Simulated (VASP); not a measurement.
# AlN: optical spectrum of independent particles, by functional

AlN, F-43m (no. 216), 2 atoms in the cell.

| Functional | ε at zero frequency, electronic | Refractive index at 633 nm | Refractive index at 1064 nm | Direct gap on the mesh (eV) | Time (s) |
|---|---|---|---|---|---|
| PBE | 4.72 | 2.23 | 2.19 | 4.19 | 3.7 |
| HSE06 | 3.94 | 2.01 | 2.00 | 5.57 | 223 |
| DDH | 3.53 | 1.90 | 1.89 | 6.30 | 255 |
| HSEsol | 3.98 | 2.02 | 2.01 | 5.53 | 163 |

Limits: The 8×8×8 mesh is coarse for a spectrum: peaks stand apart that a denser mesh merges; the pull between electron and hole is left out; row 1: the onset follows the functional's gap, which semilocal functionals usually make too small.

## Input of the first row

INCAR:
```
SYSTEM = AlN
  ALGO = Normal
  CSHIFT = 0.1
  EDIFF = 1E-7
  ENCUT = 460
  GGA = PE
  ISMEAR = 0
  KPAR = 4
  LASPH = .True.
  LCHARG = .False.
  LOPTICS = .True.
  LWAVE = .True.
  NBANDS = 20
  NEDOS = 2000
  PREC = Accurate
  SIGMA = 0.02
```

KPOINTS:
```
k-points
0
Gamma
  8 8 8
```

POSCAR:
```
AlN
1.0
    0.0000000000      2.1839935596      2.1839935596
    2.1839935596      0.0000000000      2.1839935596
    2.1839935596      2.1839935596      0.0000000000
Al N
1 1
Direct
    0.0000000000      0.0000000000      0.0000000000
    0.2500000000      0.2500000000      0.2500000000
```

Commands:
```
cat potpaw_PBE.64/Al/POTCAR potpaw_PBE.64/N/POTCAR > POTCAR
mpirun -np 4 vasp_std > vasp.out
```

VASP 6.6.1 took 3.7 s on 4 cores (Intel Xeon 6975P-C (Granite Rapids)), a shared host.
